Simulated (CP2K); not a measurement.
VAs:

```xyz
2
Lattice="3.0681 0.0000 0.0000 0.0000 3.0681 0.0000 0.0000 0.0000 3.0681" Properties=species:S:1:pos:R:3 pbc="T T T"
V     0.0000    0.0000    0.0000
As    1.5341    1.5341    1.5341
```

The cell was built by a generator and needn't be a form met in nature.

Program: CP2K 2026.2. Alike in all runs: spin collinear, ferromagnetic start; cell as given; k mesh 9 × 9 × 9.

Order these runs on this cell by their pressure, lowest first.
A. level PBE; potentials or basis POTENTIAL_UZH V GTH-PBE-q13, As GTH-PBE-q5; TZVP-MOLOPT-PBE-GTH basis; smearing fermi-dirac 0.05 eV; EPS_DEFAULT 1.0E-10; NGRIDS 4
B. level LDA; potentials or basis GTH_POTENTIALS V GTH-PADE-q13, As GTH-PADE-q5; TZVP-MOLOPT-PBE-GTH basis; smearing fermi-dirac 0.0259 eV; EPS_DEFAULT 1.0E-9; NGRIDS 4; points a segment of the path (NPOINTS) 8; bands added on the path 6
C. level PBEsol; potentials or basis POTENTIAL_UZH V GTH-PBE-q13, As GTH-PBE-q5; TZVP-MOLOPT-PBE-GTH basis; smearing fermi-dirac 0.1 eV; EPS_DEFAULT 1.0E-10; NGRIDS 5; points a segment of the path (NPOINTS) 6; bands added on the path 4

B (-9.9 GPa), C (-3.4 GPa), A (1.1 GPa).

Caveats: the basis of atomic orbitals isn't converged, which shifts pressures, moduli and gaps; the potentials were made for another functional, which shifts forces and pressure (some runs).

Not every run made on this cell is shown here.

Wall time of the runs with 2 atoms in the input: LDA band structure, 1.7 min on one thread of Arm Neoverse V2; PBEsol band structure, 2.4 min on one thread of Arm Neoverse V2; PBE single point, 2.8 min on one thread of Arm Neoverse V1. Launch command of the longest: `OMP_NUM_THREADS=1 cp2k.psmp -i vas_scf.inp -o vas_scf.out`. The times give a sense of scale, and aren't a controlled comparison. The hosts were shared, so the times are rough.
